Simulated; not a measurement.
# ZrBr3: from a trial structure to a relaxed crystal

Method: DFT PBE, scalar-relativistic, plane waves, PAW. Cutoff 420 eV, Γ-centred k mesh, Gaussian smearing, no spin polarisation in the final step.

The start puts ZrBr3 on the anti-Li3N structure type (P6/mmm, No. 191), with Zr in place of N, Br in place of Li, at a guessed volume.

```
CELL_PARAMETERS angstrom
5.26433 0.00000 0.00000
-2.63217 4.55905 0.00000
0.00000 0.00000 5.55596
ATOMIC_POSITIONS crystal
Zr 0.00000 0.00000 0.00000
Br 0.00000 0.00000 0.50000
Br 0.33333 0.66667 0.00000
Br 0.66667 0.33333 0.00000
```

Cell and atoms relax at zero pressure; the relaxation can't lower the symmetry of the start.

Formation energies are uncorrected and refer to the elements' standard structures at the same level.

(1) Describe the relaxed structure.

(2) What are its volume, energy, density and gap?

Answers

(1) It keeps P6/mmm (No. 191). The result has the Li3N structure. Conventional cell: a = 5.138 Å, c = 5.254 Å. Zr is coordinated by 2 Br at 2.63 Å and 6 Br at 2.97 Å; Br on Wyckoff site b (1 atom of the primitive cell) is coordinated by 2 Zr at 2.63 Å; Br on Wyckoff site c (2 atoms of the primitive cell) is coordinated by 3 Br at 2.97 Å and 3 Zr at 2.97 Å.

```
Zr Br
1.0
     5.13846    0.00000    0.00000
    -2.56923    4.45004    0.00000
     0.00000    0.00000    5.25374
Zr Br
1 3
Direct
  0.00000 0.00000 0.00000
  0.00000 0.00000 0.50000
  0.33333 0.66667 0.00000
  0.66667 0.33333 0.00000
```

(2) The volume per atom is 30.03 Å³, the density is 4.57 g/cm³ and the energy over the elements is -0.99 eV/atom. The gap on the 12×12×10 mesh is 0 eV (a metal).

The final run used a 12×12×10 mesh on its 4-atom cell and 0.10 eV smearing. For metals, differences of a few meV/atom aren't resolved. Symmetry constrained the relaxation, so the result can be a saddle point.

Cost: 3 runs of about 2.5 core-minutes in all, on Arm Neoverse V1 (shared hosts).